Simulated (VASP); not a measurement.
CsNbCl2:

```
Cs Nb Cl
1.0
     4.05910    0.00000    0.00000
     0.00000    4.05910    0.00000
     0.00000    0.00000    8.17185
Cs Nb Cl
1 1 2
Direct
  0.50000 0.50000 0.50000
  0.50000 0.50000 0.00000
  0.00000 0.00000 0.75791
  0.00000 0.00000 0.24209
```

The cell was built by a generator and needn't be a form met in nature.

The cell isn't the ideal one: species swapped into the Er2GaCu type (P4/mmm, No. 123).

* Program: VASP 6.6.1
* Task: relaxation of cell and atoms
* Functional: PBE
* Potentials or basis: VASP PAW PBE potentials, release 64 (Cs_sv, Nb_sv, Cl)
* Cutoff: 600 eV
* k mesh: 4 × 4 × 2
* Occupations: gaussian, width 0.1 eV
* Spin: no spin polarisation

At the start: pressure -5.1 GPa; volume 33.66 Å³/atom.

Question: How do energy, volume and symmetry change on relaxing?

Answer: Over 9 steps the energy falls by 476.5 meV/atom and the volume is 23.62 Å³/atom (-29.8 %); space group P4/mmm (No. 123, to 0.05 Å).

Step by step:
```csv
step,energy change (eV),largest force (eV/Å),pressure (GPa),volume (Å³)
1,0.0000,0.7420,-5.15,134.64
2,-0.7025,1.0631,-3.86,114.61
3,-1.0804,1.5249,0.40,97.02
4,-1.0874,1.6596,2.38,92.68
5,-1.4528,1.3054,2.62,88.68
6,-1.6472,0.6637,6.01,83.52
7,-1.8867,0.2582,-1.20,97.00
8,-1.8895,0.2903,-0.64,95.21
9,-1.9062,0.0148,-0.06,94.47
```

Final structure:
```cif
data_structure
_symmetry_space_group_name_H-M 'P 1'
_symmetry_Int_Tables_number 1
_cell_length_a 3.3805
_cell_length_b 3.3805
_cell_length_c 8.2670
_cell_angle_alpha 90.000
_cell_angle_beta 90.000
_cell_angle_gamma 90.000
_cell_volume 94.47
loop_
_atom_site_label
_atom_site_type_symbol
_atom_site_fract_x
_atom_site_fract_y
_atom_site_fract_z
_atom_site_occupancy
Cs1 Cs 0.50000 0.50000 0.50000 1
Nb1 Nb 0.50000 0.50000 0.00000 1
Cl1 Cl 0.00000 0.00000 0.82131 1
Cl2 Cl 0.00000 0.00000 0.17869 1
```

Caveat: the k mesh is coarse (spacing up to 0.39 Å⁻¹), so the values aren't converged; the volume moved by over 15 % at a fixed basis, so the end points are rough.

Run time: the PBE cell relaxation behind this (4 atoms in its input) took 3.3 min of wall time on one MPI rank of AMD EPYC 9R45 (Zen 5). The command was `mpirun -np 1 vasp_std > vasp.out`. The host was shared with other jobs.
